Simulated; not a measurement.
Level of theory: DFT PBE, scalar-relativistic, plane waves, PAW. Settings: cutoff 420 eV, Γ-centred meshes spaced at most about 0.3 Å⁻¹, and about 0.25 Å⁻¹ or finer for metals (2π included), Gaussian smearing. Collinear spin in cells that started with moments and kept them past the coarse steps, no spin elsewhere.

Each of these unrelaxed guesses is relaxed in cell and atoms within its symmetry. A guess keeps its type if space group and coordination stay and the shape of the cell changes little (axis ratios within about 15 %, angles within 6°); the volume may change.

1. Tl2B

```
Tl B
1.0
     0.00000    3.13778    3.13778
     3.13778    0.00000    3.13778
     3.13778    3.13778    0.00000
Tl B
2 1
Direct
  0.25000 0.25000 0.25000
  0.75000 0.75000 0.75000
  0.00000 0.00000 0.00000
```

2. RbAl2W3

```
Rb Al W
1.0
     4.37327    0.00000    0.00000
    -2.18663    3.78736    0.00000
     0.00000    0.00000    8.82703
Rb Al W
1 2 3
Direct
  0.00000 0.00000 0.00000
  0.66667 0.33333 0.24941
  0.66667 0.33333 0.75059
  0.00000 0.00000 0.50000
  0.33333 0.66667 0.00000
  0.33333 0.66667 0.50000
```

3. La2Ge2W

```
La Ge W
1.0
    -2.28008    2.28008    5.42017
     2.28008   -2.28008    5.42017
     2.28008    2.28008   -5.42017
La Ge W
2 2 1
Direct
  0.37650 0.37650 0.00000
  0.62350 0.62350 0.00000
  0.75000 0.25000 0.50000
  0.25000 0.75000 0.50000
  0.00000 0.00000 0.00000
```

4. Yb2Ti

```
Yb Ti
1.0
    -2.35582    2.35582    2.64128
     2.35582   -2.35582    2.64128
     2.35582    2.35582   -2.64128
Yb Ti
2 1
Direct
  0.50000 0.00000 0.50000
  0.00000 0.50000 0.50000
  0.00000 0.00000 0.00000
```

5. CdIrC4N4 (collinear spin from parallel moments)

```
Cd Ir C N
1.0
     5.97962    0.00000    0.00000
     0.00000    5.97962    0.00000
     0.00000    0.00000    5.97962
Cd Ir C N
1 1 4 4
Cartesian
  0.0000 0.0000 0.0000
  2.9898 2.9898 2.9898
  1.1553 1.1553 1.1553
  1.1553 4.8243 4.8243
  4.8243 1.1553 4.8243
  4.8243 4.8243 1.1553
  1.8308 1.8308 1.8308
  1.8308 4.1488 4.1488
  4.1488 1.8308 4.1488
  4.1488 4.1488 1.8308
```

Q: Which keep their type?

A: Guesses 1, 4 and 5 keep their type. Symmetry leaves only the cell edge free in guess 1, so these can't change.

```tsv
guess	kept	start group	end group	V start (Å³/atom)	V end	b/a and c/a, end over start	nearest neighbours start	nearest neighbours end
1	yes	Fm-3m	Fm-3m	20.6	23.2	1.00, 1.00	B 8, Tl 4	B 8, Tl 4
2	no	P-6m2	P-6m2	24.4	17.9	1.00, 0.59	Al 12, Rb 3, W 3	Al 14, Rb 11, W 11
3	no	I4/mmm	I4/mmm	22.5	25.1	1.00, 2.17	Ge 4, La 5, W 16	Ge 4, La 8, W 8
4	yes	I4/mmm	I4/mmm	19.5	30.8	1.00, 1.00	Ti 4, Yb 4	Ti 4, Yb 4
5	yes	P-43m	P-43m	21.4	24.4	1.00, 1.00	C 1, Cd 4, Ir 4, N 1	C 1, Cd 4, Ir 4, N 1
```

Neighbours count within 15 % of an atom's shortest distance; end groups are read at 0.02 Å (0.05 Å in metals).

Spin–orbit coupling, which can matter for Ir, Tl and W, is left out. A magnetic state wasn't ruled out in cells without spin, among them Tl2B Fm-3m, Yb2Ti I4/mmm. The 4f shell of Yb is treated without a Hubbard U. Another magnetic order may lie lower. Cells relaxed within their symmetry can be saddle points.

Time and hardware: 5 of the runs behind this (PBE cell relaxation; inputs of 3 to 10 atoms) took 9.7 s to 4.3 min of wall time each (median 2.7 min), on one thread of various AMD EPYC and Intel Xeon processors. Launch command: `dft run input.yaml --threads 1 --pin off --max-ram 2560MiB --backend cpu --events-out ev --progress --plain --runs-dir out`. The hosts were shared, and the program was a development build.
